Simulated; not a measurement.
**Equation of state of CdO**

```yaml
crystal:
  lattice:
    - [0.00000, 2.56708, 2.56708]
    - [2.56708, 0.00000, 2.56708]
    - [2.56708, 2.56708, 0.00000]
  atoms:
    - { symbol: Cd, position: [0.00000, 0.00000, 0.00000] }
    - { symbol: O, position: [0.25000, 0.25000, 0.25000] }
```

The structure comes from a relaxation in the same program, started in the zincblende type, and has space group F-43m. Whether it is a known phase or the ground state wasn't checked.

Levels of theory: DFT, PBE, all-electron LAPW, scalar-relativistic; DFT, PBE, PAW with the program's default frozen-core files, scalar-relativistic.

For LAPW: a Γ-centred 13×13×13 k mesh, Fermi–Dirac smearing of 0.05 eV, basis error target 0.5 meV/atom, no spin polarisation. PAW takes a cutoff of 420 eV at this cell. The runs share mesh, smearing and spin set-up. Plane-wave (PAW) pressures include the program's estimate of the Pulay term.

The cell above is scaled evenly, with fractional coordinates and shape held.

**Question.** Estimate the equilibrium volume and bulk modulus that all-electron LAPW gives for this fixed shape.

**Answer.** V0 = 16.93 Å³/atom, B0 = 92 GPa, B0′ = 4.7, from a third-order Birch–Murnaghan fit to these pressures:
```csv
V/V(cell),V (Å³/atom),"P, LAPW (GPa)","P, PAW (GPa)"
0.9500,16.071,5.44,5.36
0.9750,16.494,2.57,2.50
1.0000,16.917,0.08,0.01
1.0250,17.340,-2.09,-2.14
1.0500,17.763,-3.96,-4.01
```

PAW's V0 lies -0.07 % from the all-electron value and its B0 -0.1 %. Symmetry fixes shape and coordinates here, so this is the relaxed modulus.

Timing: 10 timed runs behind this (inputs of 2 atoms) took 3.8 to 50 s of wall time each (median 26 s), on one thread of Arm Neoverse V2. Launch command: `dft run input.yaml --threads 1 --pin off --max-ram 2048MiB --backend cpu --events-out ev --progress --plain --runs-dir out`. The hosts were shared with other jobs. The program was a development build.
